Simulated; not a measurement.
All numbers below come from DFT PBE, scalar-relativistic, plane waves, PAW. Settings: cutoff 420 eV, Γ-centred meshes spaced at most about 0.3 Å⁻¹, and about 0.25 Å⁻¹ or finer for metals (2π included), Gaussian smearing. No spin polarisation.

These are static total energies at zero pressure.

Two forms of Sb2O were relaxed alike.

A.

Space group I4/mmm (No. 139). a = 4.402 Å, b = 4.402 Å, c = 7.990 Å, α = 90.00°, β = 90.00°, γ = 90.00°
```
atom  site  symmetry       x       y       z
  Sb    4e       4mm  0.0000  0.0000  0.2520
   O    2b     4/mmm  0.5000  0.5000  0.0000
```

B.

Space group P4/nmm:1 (No. 129). a = 4.207 Å, b = 4.207 Å, c = 7.608 Å, α = 90.00°, β = 90.00°, γ = 90.00°
```
atom  site  symmetry       x       y       z
  Sb    2c       4mm  0.5000  0.0000  0.1392
  Sb    2b      -4m2  0.5000  0.5000  0.5000
   O    2a      -4m2  0.0000  0.0000  0.0000
```

Task: Which form is favoured at zero pressure, and by what margin per atom?

Result: A is lower, by 7 meV/atom. A has space group I4/mmm (No. 139), 25.8 Å³/atom and no gap on its mesh; B has space group P4/nmm (No. 129), 22.4 Å³/atom and no gap. Counting O atoms around Sb (those within 1.25 times the shortest such distance or 1.15 times the sum of covalent radii, 1.27 where that leaves under three; the shortest distance is added where it exceeds 1.18 times the sum of covalent radii; a slash parts the counts of unlike sites), A has Sb 1 and B has Sb 2 from 3.8 Å/4. B holds Sb–Sb nets (shortest 2.97 Å); in A the shortest Sb–Sb distance is 3.11 Å, near bonding range too. The lower one is the more open, so pressure narrows the difference. In A, Sb is surrounded by 1 O at 1.98 Å; around O lie 2 Sb at 1.98 Å. In B, around Sb on a site of symmetry 4mm lie 4 O at 2.35 Å; Sb on a site of symmetry -4m2 is surrounded by 4 Sb at 2.97 Å; O is surrounded by 4 Sb at 2.35 Å and 4 O at 2.97 Å. Both come from invented guesses.

For metals, differences of a few meV/atom aren't resolved. These runs have no spin–orbit coupling, which can matter for Sb. Cells relaxed within their symmetry can be saddle points.
